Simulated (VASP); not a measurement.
## VASP 6.6.1 run: ZrS₂

INCAR

```
NELM = 65
LWAVE = .FALSE.
LREAL = .FALSE.
PREC = Accurate
ISMEAR = -1
NSW = 0
NBANDS = 19
GGA = XX
ISIF = 2
EDIFF = 1E-7
IBRION = -1
ENCUT = 520
SIGMA = 0.02
LASPH = .TRUE.
LCHARG = .FALSE.
```

KPOINTS

```
KPOINTS created by Atomic Simulation Environment
0
Gamma
6 6 4
0 0 0
```

POSCAR

```
Zr S
 1.0000000000000000
     3.6802000000000001    0.0063000000000000   -0.0321000000000000
    -1.8347000000000000    3.1953999999999998   -0.0302000000000000
    -0.0512000000000000   -0.0851000000000000    5.7398999999999996
 Zr  S
   1   2
Cartesian
  1.9254002900000002  2.7212840300000001  5.3286953900000000
  0.1691249300000000  2.1134758000000002  1.4421499799999999
  2.0153572200000003  1.0289797899999999  4.4962150699999999
```

The recommended PBE PAW datasets give the neutral cell 24 valence electrons.

Command

```
mpirun -np 1 vasp_std
```

Standard output (part)

```
POSCAR found type information on POSCAR ZrS
 POSCAR found :  2 types and       3 ions
|     EEEEEEE  RRRRRR   RRRRRR   OOOOOOO  RRRRRR      ###     ###     ###     |
|     E        R     R  R     R  O     O  R     R     ###     ###     ###     |
|     E        R     R  R     R  O     O  R     R     ###     ###     ###     |
|     EEEEE    RRRRRR   RRRRRR   O     O  RRRRRR       #       #       #      |
|     E        R    R   R    R   O     O  R    R      ###     ###     ###     |
|     EEEEEEE  R     R  R     R  OOOOOOO  R     R     ###     ###     ###     |
|     Error: One of the selected functionals does not exist.                  |
|       ---->  I REFUSE TO CONTINUE WITH THIS SICK JOB ... BYE!!! <----       |
```

VASP stopped before the first electronic step.

The fault: unknown functional word.

The run took about 0.4 s on one core of a shared host (Intel Xeon 6975P-C).
